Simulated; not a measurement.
Input

```yaml
crystal:
  lattice:
    - [0.0, 2.769085725, 2.769085725]
    - [2.769085725, 0.0, 2.769085725]
    - [2.769085725, 2.769085725, 0.0]
  atoms:
    - { symbol: Ru, position: [0.125, 0.125, 0.125] }
    - { symbol: Ru, position: [0.875, 0.875, 0.875] }
hamiltonian:
  xc: blyp
  pseudopotentials:
    kind: paw
    paw:
      Ru: "pseudopotentials/Ru.paw"
basis:
  ecutwfc: 420
  fft_grid_basis: typed
kpoints:
  mp_grid: { grid: [11, 11, 11], shift: [0, 0, 0] }
magnetization:
  spin_polarized: false
scf:
  occupations: { method: fermi_dirac, width: 0.1 }
  lower_state_search: "off"
output:
  stress: true
  write_density: true
  write_potential: true
  elf: true
  volumetric_format: npy
```

Output

```
Engine: dft, x86_64-unknown-linux-gnu
Pseudopotentials: kind: paw
Pseudopotential: Ru, paw, valence charge 16, recommended cutoff 420 eV (normal) 
Functional definition: BLYP
  parameter beta = 0.0042
  parameter a = 0.04918
  parameter b = 0.132
  parameter c = 0.2533
  parameter d = 0.349
  exchange = b88_x(beta = beta)
  correlation = lyp_c(a = a, b = b, c = c, d = d)
Crystal: 2 atoms, lattice volume = 42.466 Å³
Basis set: ecut = 420 eV, 869 PW (Γ), exchange–correlation on 54×54×54 points (8 copies of the dense FFT grid, shifted against one another)
Bands: 20, of which v1, the nominal top of the filled ones, is band 16 counted from 1 (15 counted from 0)
Symmetry: 48 space group operations
Space group: Fd-3m (ITA 227), of the structure as read, at distance tolerance 3.5e-5 Å
k-points: 56 of 1331
Non-local potential: Ru, projectors of the file, l = 0: 3, l = 1: 2, l = 2: 2, l = 3: 1
PAW form: soft (Blöchl's): semilocal exchange-correlation on the pseudo side does not see the compensation charge
PAW frozen core: Ru, regenerated for the run's functional, and the local potential with it (the file was generated under x = pbe(κ = 0.804, μ = 0.2195149727645171), c = pbe(β = 0.06672455060314922))
PAW one-centre angular grid: Ru, 590 points (default); XC on 64 Gauss nodes
Initial density: superposition of atomic densities (neutral atoms: chi_scale 0, normalization atom), corrected by the library's trained network
Initial wavefunctions: pseudopotential atomic-orbital guess
Functional: x = b88, c = lyp
SCF iter   1: F=—  HF=-11783.482546 eV  |F-HF|=—  |Δ(HF+E_count)|=         —  Δρ=1.72e-2  dr2=1.45e-1  ethr=1.77e-3  ⟨swp⟩=5.4  Hψ=4732  notcnv=0
SCF iter   2: F=—  HF=-11783.457390 eV  |F-HF|=—  |Δ(HF+E_count)|=   2.52e-2  Δρ=7.82e-3  dr2=3.72e-2  ethr=4.52e-4  ⟨swp⟩=2.0  Hψ=1734  notcnv=0
SCF iter   3: F=—  HF=-11783.450147 eV  |F-HF|=—  |Δ(HF+E_count)|=   7.24e-3  Δρ=1.96e-3  dr2=2.29e-3  ethr=1.16e-4  ⟨swp⟩=2.0  Hψ=1728  notcnv=0
SCF iter   4: F=—  HF=-11783.449992 eV  |F-HF|=—  |Δ(HF+E_count)|=   1.55e-4  Δρ=5.53e-4  dr2=1.82e-4  ethr=7.14e-6  ⟨swp⟩=2.3  Hψ=1916  notcnv=0
SCF iter   5: F=—  HF=-11783.450041 eV  |F-HF|=—  |Δ(HF+E_count)|=   4.97e-5  Δρ=1.86e-4  dr2=1.20e-5  ethr=5.68e-7  ⟨swp⟩=2.0  Hψ=1616  notcnv=0
SCF iter   6: F=—  HF=-11783.450047 eV  |F-HF|=—  |Δ(HF+E_count)|=   5.26e-6  Δρ=3.10e-5  dr2=3.30e-7  ethr=3.74e-8  ⟨swp⟩=2.1  Hψ=1646  notcnv=0
SCF iter   7: F=-11783.450048 eV  HF=-11783.450048 eV  |F-HF|=4.06e-8  |Δ(HF+E_count)|=   1.01e-6  Δρ=6.07e-6  dr2=9.16e-9  ethr=3.13e-10  ⟨swp⟩=9.9  Hψ=8201  notcnv=0
SCF 1 converged in 7 iterations: F = -11783.450048 eV  dr2 = 9.16e-9
SCF converged after 7 iterations
Free energy (F): -11783.450048 eV
Harris-Foulkes:  -11783.450048 eV  (|F-HF|=4.06e-8)
Internal energy: -11783.384213 eV  (E = F + TS)
E sigma→0 (E₀):  -11783.417130 eV
Entropy (-TS):   -0.065834 eV (-32.917 meV/atom)
Fermi energy:    13.800573 eV
--- Per-component energies (eV) ---
  E_band       = -400.518863
  E_kinetic    = 1028.575363
  E_local      = -3964.062942  (includes V_loc(G=0)·N_el)
  E_nonlocal   = 689.930051
  E_hartree    = 1377.486556
  E_xc         = -372.063561
  E_vxc        = -465.621451  (∫ρ·V_xc dr)
  E_paw        = -6957.875088  (= ΣΔE_a)
  E_vpaw       = -444.313696  (= ΣTr[D̂ρ^β])
  E_aug_tail   = -0.000435  (compensation charges beyond the density's cutoff)
  E_ewald      = -3585.552307
  E_core_change = 0.178150  (= ΣΔE_core)
  E_smearing   = -0.065834  (= −TS)
  E_closure    = 0.000000  (closes the sum)
  Σ components = -11783.450048   (vs F -11783.450048, Δ=0.00e0)
--- Stress (GPa, compression-positive) ---
        0.020628       0.000000      -0.000000
        0.000000       0.020628      -0.000000
       -0.000000       0.000000       0.020628
  P = ⅓ Tr σ = 0.0206 GPa (0.206 kbar)
--- Band table (eV; the first three rows and the last of 56) ---
  k-point 0: bands = ["-59.0016", "-58.5775", "-29.1877", "-29.1877", "-29.1877", "-28.4180", "-28.4180", "-28.4180", "8.6079", "10.2454", "10.2454", "10.7704", "10.7704", "10.7704", "13.3299", "13.3299", "13.3299", "15.4814", "15.4814", "26.5226"]
  k-point 1: bands = ["-58.9953", "-58.5840", "-29.1950", "-29.1950", "-29.1860", "-28.4200", "-28.4104", "-28.4104", "8.7518", "10.1716", "10.1716", "10.7677", "10.8923", "10.8923", "13.2254", "13.3090", "13.3090", "15.4772", "15.4772", "24.9872"]
  k-point 2: bands = ["-58.9774", "-58.6026", "-29.2138", "-29.2138", "-29.1818", "-28.4251", "-28.3907", "-28.3907", "9.1524", "10.0874", "10.0874", "10.7772", "11.0758", "11.0758", "12.9703", "13.2998", "13.2998", "15.4519", "15.4519", "22.7606"]
  k-point 55: bands = ["-58.8113", "-58.7718", "-29.3645", "-29.3453", "-28.8579", "-28.7500", "-28.2557", "-28.2383", "9.5543", "9.6625", "10.9801", "11.2896", "11.8573", "12.2324", "12.4147", "12.6801", "15.6875", "15.7313", "16.6855", "17.1888"]
```

Launched by

```sh
dft run input.yaml --threads 2 --pin off --max-ram 5120MiB --backend cpu --events-out ev --progress --plain --runs-dir out
```

On 2 threads of Intel(R) Xeon(R) 6975P-C (Granite Rapids) (shared host) this took about 0.86 s of wall time and 1.5 s of CPU time.
